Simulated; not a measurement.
The elements of this relaxed trial crystal are hidden behind letters.

```
lattice vectors (Å)
   3.9665    2.2900    3.9835
  -3.9665    2.2900    3.9835
   0.0000   -4.5801    3.9835
fractional positions
X 0.7220 0.7220 0.7220
X 0.2780 0.2780 0.2780
Z 0.0000 0.0000 0.0000
Q 0.0000 0.5000 0.0000
Q 0.5000 0.0000 0.0000
Q 0.0000 0.0000 0.5000
```

These are results of an electronic-structure code, DFT PBE, scalar-relativistic, plane waves, PAW, not measurements. Plane waves to 420 eV, a 6×6×6 mesh through Γ for the 6-atom cell and 0.02 eV Gaussian smearing; no spin polarisation.

| Quantity | Value |
| --- | --- |
| Space group | R-3m (No. 166) |
| Conventional cell | a = 7.933 Å, c = 11.951 Å |
| Volume per atom | 36.18 Å³ |
| Density | 1.70 g/cm³ |
| Formation energy | −1.270 eV/atom |
| Gap on the 6×6×6 mesh of the 6-atom cell | 2.13 eV |

Energies are uncorrected and count from the elements' standard states at the same level.

**Question.** X is an s-block element of period 3, Z is a p-block element of period 4 and Q is a p-block element of period 3. Which elements are they?

**Answer.** X = Na, Z = Ga, Q = Cl, so the formula is Na2GaCl3. Density times volume gives a mean mass of 1.70 × 36.18/1.6605 = 37.0 u per atom, and this set has 37.0 u. Around Na lie 3 Cl at 2.65 Å and 1 Ga at 3.32 Å; Ga has 6 Cl at 3.04 Å and 2 Na at 3.32 Å; around Cl lie 2 Na at 2.65 Å and 2 Ga at 3.04 Å. Other sets within the hints have nearly the same mass, so mass alone doesn't settle it; this one was computed.

Kohn–Sham gaps at this level usually fall short of measured ones. A structure relaxed within its symmetry needn't be a true minimum. Another cell of the same search, in Immm, lies 191 meV/atom lower, so this cell isn't the stable form at this level.

Cost: 4 of the runs behind this (PBE cell relaxation; inputs of 6 atoms) needed 26 to 96 s of wall time each, on one thread of Arm Neoverse V1. Launch command: `dft run input.yaml --threads 1 --pin off --max-ram 2560MiB --backend cpu --events-out ev --progress --plain --runs-dir out`. The hosts were shared with other jobs. The program was a development build.
